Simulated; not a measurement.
Elements on the sites of an ideal wurtzite lattice, at a guessed lattice constant:

```xyz
24
Lattice="6.4606 3.7300 0.0000 0.0000 7.4600 6.9774 6.4606 -3.7300 6.9774" Properties=species:S:1:pos:R:3 pbc="T T T"
Be    6.4606   -1.2433    6.9774
Be    8.6141    2.4866    6.9774
Be    8.6141    4.9733   10.4661
Mg    2.1535    1.2433    3.4887
Mg    6.4606    1.2433   10.4661
Mg    4.3070    4.9734    3.4887
Zn    4.3071    9.9467    6.9774
Zn    4.3070    4.9734   10.4661
Zn    6.4606    1.2433    3.4887
Cd    4.3071    2.4867    6.9774
Cd    2.1536    6.2166    6.9774
Cd    6.4606    6.2167    6.9774
Te    6.4606    6.2167    2.6375
Te   10.7676    6.2167    9.6149
Te    8.6141    2.4866    2.6375
Te    8.6141    2.4866    9.6149
Te    6.4606    6.2167    9.6149
Te    4.3071    2.4867    2.6375
Te    8.6141    4.9733    6.1262
Te    6.4606    8.7033    6.1262
Te   10.7676    1.2434    6.1262
Te    4.3070    4.9734    6.1262
Te    8.6141    4.9733   13.1036
Te    6.4606    1.2433    6.1262
```

Cell and atoms were relaxed without symmetry on coarser meshes and computed once more. Level of theory: DFT PBE, scalar-relativistic, plane waves, PAW.

Plane waves to 420 eV, a k mesh through Γ of 4×3×3 on the computed 24-atom cell and Gaussian smearing (0.02 eV); no spin polarisation.

The relaxation ran on 2×2×2 (shifted) and then 3×2×2 k points with a smearing of 0.1 eV, from sites shaken by 0.02 Å.

Task: What does the relaxation give?

Result: A volume of 30.32 Å³/atom and a gap on the mesh of 1.61 eV. It lies 0.51 eV/atom below the elements' standard states (static lattices, no corrections for gases). The atoms leave their sites by 0.22 Å (root mean square) and 0.36 Å at most, and the cell stretches by up to 1.5 % at fixed volume.

```xyz
24
Lattice="6.5478 3.7789 -0.0283 -0.0475 7.5873 7.1927 6.5940 -3.9118 7.2750" Properties=species:S:1:pos:R:3 pbc="T T T"
Be    6.6363   -1.2928    7.1800
Be    8.8219    2.4414    7.3102
Be    8.6556    5.0286   10.8841
Mg    2.2161    1.1929    3.5902
Mg    6.5379    1.2205   10.7464
Mg    4.3600    5.1030    3.3689
Zn   10.8981   -1.2891    7.2296
Zn    4.3449    4.9713   11.0630
Zn    6.6555    1.1238    3.7551
Cd    4.4103    2.3683    7.3192
Cd    2.0981    6.4035    7.1758
Cd    6.5329    6.2136    7.3288
Te    0.1048    2.5685    2.3794
Te   10.6630    6.2434   10.1257
Te    8.8030    2.3332    2.7775
Te    8.7255    2.7241    9.8188
Te    6.5868    6.1451   10.1587
Te    4.5267    2.4025    2.6446
Te    8.7211    4.6866    6.3408
Te    6.3463    8.8334    6.2278
Te   10.9746    1.3549    6.5306
Te    4.2940    4.9514    6.1622
Te    8.5892    5.1476   13.4142
Te    6.8336    1.0908    6.4645
```

Spin-orbit coupling is left out, which matters for the bands of heavy elements. The gap is read on a mesh, which can miss the band edges, so it can be too wide.

Cost: 2 runs of about 11 core-minutes in all (earlier runs that led there not counted), on Intel Xeon Platinum 8488C (Sapphire Rapids) (shared hosts).